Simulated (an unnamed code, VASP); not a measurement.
## InP: VASP beside the unnamed code

POSCAR

```
InP
1.0
    0.0304948379      2.9547446120      2.9547446120
    2.9547446120      0.0304948379      2.9547446120
    2.9547446120      2.9547446120      0.0304948379
In P
1 1
Direct
    0.0008707377      0.0008707377      0.0008707377
    0.2491292623      0.2491292623      0.2491292623
```

INCAR.step1

```
PREC = Accurate
ENCUT = 520
ISMEAR = 0
SIGMA = 0.01
LREAL = False
LASPH = True
NELM = 60
NBANDS = 16
GGA = PE
ALGO = Normal
EDIFF = 1E-4
LWAVE = True
LCHARG = False
```

Contents of INCAR.step2:

```
PREC = Accurate
ENCUT = 520
EDIFF = 1E-6
ISMEAR = 0
SIGMA = 0.01
LREAL = False
LASPH = True
NELM = 60
ALGO = Normal
ISIF = 2
LWAVE = False
LCHARG = False
METAGGA = R2SCAN
LMIXTAU = True
NBANDS = 16
ISTART = 1
```

File KPOINTS:

```
regular mesh
0
Gamma
  8 8 8
```

Input for the unnamed code:

```yaml
crystal:
  lattice:
    - [0.0304948379, 2.954744612, 2.954744612]
    - [2.954744612, 0.0304948379, 2.954744612]
    - [2.954744612, 2.954744612, 0.0304948379]
  atoms:
    - { symbol: In, position: [0.0008707377, 0.0008707377, 0.0008707377] }
    - { symbol: P, position: [0.2491292623, 0.2491292623, 0.2491292623] }
kpoints:
  mp_grid: { grid: [8, 8, 8] }
  band_path:
    path:
      - [0.0, 0.0, 0.0]
      - [-0.5, -0.5, 0.0]
      - [-0.375, -0.375, 0.25]
      - [-0.375, 0.0, 0.375]
      - [0.0, 0.0, 0.5]
      - [-0.5, -0.25, 0.25]
    npoints: 1
hamiltonian:
  xc: r2scan
scf:
  occupations: { method: fixed }
  n_extra_bands: 4
output:
  forces: true
  stress: true
  eigenvalues: true
  write_density: true
  write_potential: true
  elf: true
  volumetric_format: npy
```

Change from the starting cell: epitaxial_111 strain -1.0%.

Alike in both runs: task single point; functional r2SCAN; k mesh 8 × 8 × 8; no spin polarisation.

|  | VASP | unnamed code |
| --- | --- | --- |
| version | VASP 6.6.1 | unnamed code |
| potentials or method | VASP PAW PBE potentials, release 64 (In_d, P) | plane waves, PAW |
| plane-wave cutoff (eV) | 520 | 500 |
| occupations | gaussian, width 0.01 eV | fixed |
| valence electrons in the cell | 18 | 18 |

VASP gave:

| Item | Value |
| --- | --- |
| gap on the k mesh at the Fermi level (eV) | 1.07 |
| pressure (GPa) | 0.9 |
| largest component of the traceless stress (GPa) | 0.49 |

Problem. Estimate the unnamed code's values.

Solution. gap on the k mesh at the Fermi level (eV): 1.07; pressure (GPa): 1.0; largest component of the traceless stress (GPa): 0.49.

Caveats: the PAW data sets were made with another functional, which shifts forces and pressure a little (VASP); spin-orbit coupling is left out, which moves the levels of the heavy elements.

How long it took:

- unnamed code: 7.8 s of wall time on 2 threads of an Arm Neoverse V2, started by `dft run input.yaml --threads 2 --pin off --max-ram 2211MiB --backend cpu --events-out ev --progress --plain --runs-dir out`.

Each time is that of a single run on a shared host, so it is rough. A run may also have computed things that aren't shown. The unnamed code was a development build.
